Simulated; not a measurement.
# Kick test of a cell of LiBH4

The structure comes from a generated guess, relaxed at this level; another structure or a mixture of phases may lie lower.

The calculation used DFT PBE, scalar-relativistic, plane waves, PAW. Cutoff 420 eV; k points 4×4×6 on the computed 24-atom cell (Γ-centred); Gaussian smearing, width 0.02 eV; no spin polarisation.

The cell below (24 atoms, space group P4_12_12 (No. 92)) is relaxed within its symmetry.

```cif
data_structure
_symmetry_space_group_name_H-M 'P 1'
_symmetry_Int_Tables_number 1
_cell_length_a 7.2574
_cell_length_b 7.2574
_cell_length_c 4.1433
_cell_angle_alpha 90.000
_cell_angle_beta 90.000
_cell_angle_gamma 90.000
_cell_volume 218.22
loop_
_atom_site_label
_atom_site_type_symbol
_atom_site_fract_x
_atom_site_fract_y
_atom_site_fract_z
_atom_site_occupancy
Li1 Li 0.69318 0.69318 0.50000 1
Li2 Li 0.19318 0.80682 0.25000 1
Li3 Li 0.30682 0.30682 0.00000 1
Li4 Li 0.80682 0.19318 0.75000 1
B1 B 0.80005 0.80005 0.00000 1
B2 B 0.30005 0.69995 0.75000 1
B3 B 0.19995 0.19995 0.50000 1
B4 B 0.69995 0.30005 0.25000 1
H1 H 0.64526 0.81853 0.11348 1
H2 H 0.18147 0.35474 0.38652 1
H3 H 0.81853 0.64526 0.88652 1
H4 H 0.35474 0.18147 0.61348 1
H5 H 0.41593 0.67980 0.53767 1
H6 H 0.08407 0.17980 0.71233 1
H7 H 0.67980 0.41593 0.46233 1
H8 H 0.82020 0.91593 0.78767 1
H9 H 0.91593 0.82020 0.21233 1
H10 H 0.58407 0.32020 0.03767 1
H11 H 0.32020 0.58407 0.96233 1
H12 H 0.14526 0.68147 0.63652 1
H13 H 0.68147 0.14526 0.36348 1
H14 H 0.31853 0.85474 0.86348 1
H15 H 0.85474 0.31853 0.13652 1
H16 H 0.17980 0.08407 0.28767 1
```

For the test it was strained at random (σ = 1.5 % a component), the atoms were moved at random (σ = 0.15 Å), and all was relaxed again on a coarse 4×2×2 mesh (in the run’s order of axes) with 0.10 eV smearing, with no symmetry imposed.

Question: Is the structure stable against such a distortion?

Answer: It doesn't return. The energy falls by 7 meV/atom on that mesh, the volume changes by -5.6 %, and the end has space group P2_1 (No. 4) at a loose tolerance. Relaxed again on a 6×4×4 mesh with 0.02 eV smearing, the new structure lies 8 meV/atom below the first (mesh in the axes of the run's cell; the cell below is made exact in the group named). Space group P2_1 (No. 4), monoclinic, a = 4.074 Å, b = 7.252 Å, c = 6.925 Å, β = 90.7°. Around Li on its first site lie 4 H at 1.88–2.00 Å and 2 H at 2.12–2.18 Å; Li on its second site has 4 H at 1.87–1.99 Å and 2 H at 2.14–2.23 Å; around B on its first site lie 4 H at 1.22–1.23 Å; H on its first site has 1 B at 1.22 Å and 1 Li at 1.88 Å; 8 more sites not described.

```yaml
crystal:
  lattice:
    - [4.07418, 0.00000, 0.00000]
    - [0.00000, 7.25155, 0.00000]
    - [-0.08206, 0.00000, 6.92434]
  atoms:
    - { symbol: Li, position: [0.40052, 0.34169, 0.41880] }
    - { symbol: Li, position: [0.09918, 0.16038, 0.91626] }
    - { symbol: Li, position: [0.90082, 0.66038, 0.08374] }
    - { symbol: Li, position: [0.59948, 0.84169, 0.58120] }
    - { symbol: B, position: [0.86659, 0.15219, 0.52889] }
    - { symbol: B, position: [0.63379, 0.34745, 0.02678] }
    - { symbol: B, position: [0.36621, 0.84745, 0.97322] }
    - { symbol: B, position: [0.13341, 0.65219, 0.47111] }
    - { symbol: H, position: [0.08260, 0.15382, 0.40826] }
    - { symbol: H, position: [0.29077, 0.69274, 0.91862] }
    - { symbol: H, position: [0.79606, 0.30627, 0.58661] }
    - { symbol: H, position: [0.58240, 0.84643, 0.09696] }
    - { symbol: H, position: [0.54539, 0.44082, 0.16471] }
    - { symbol: H, position: [0.45461, 0.94082, 0.83529] }
    - { symbol: H, position: [0.37139, 0.58040, 0.55169] }
    - { symbol: H, position: [0.62861, 0.08040, 0.44831] }
    - { symbol: H, position: [0.95270, 0.05458, 0.66529] }
    - { symbol: H, position: [0.04730, 0.55458, 0.33471] }
    - { symbol: H, position: [0.86941, 0.42297, 0.95078] }
    - { symbol: H, position: [0.41760, 0.34643, 0.90304] }
    - { symbol: H, position: [0.20394, 0.80627, 0.41339] }
    - { symbol: H, position: [0.70923, 0.19274, 0.08138] }
    - { symbol: H, position: [0.91740, 0.65382, 0.59174] }
    - { symbol: H, position: [0.13059, 0.92297, 0.04922] }
```

Wall time of the runs with 24 atoms in the input, where recorded: PBE single point, 3.1 s; PBE cell relaxation (3 runs), 39 s to 2.6 min each. They ran on one thread of Intel Xeon Platinum 8488C (Sapphire Rapids). Launch command: `dft run input.yaml --threads 1 --pin off --max-ram 2560MiB --backend cpu --events-out ev --progress --plain --runs-dir out`. The times give a sense of scale, and aren't a controlled comparison. The hosts were shared, so the times are rough. The program was a development build.
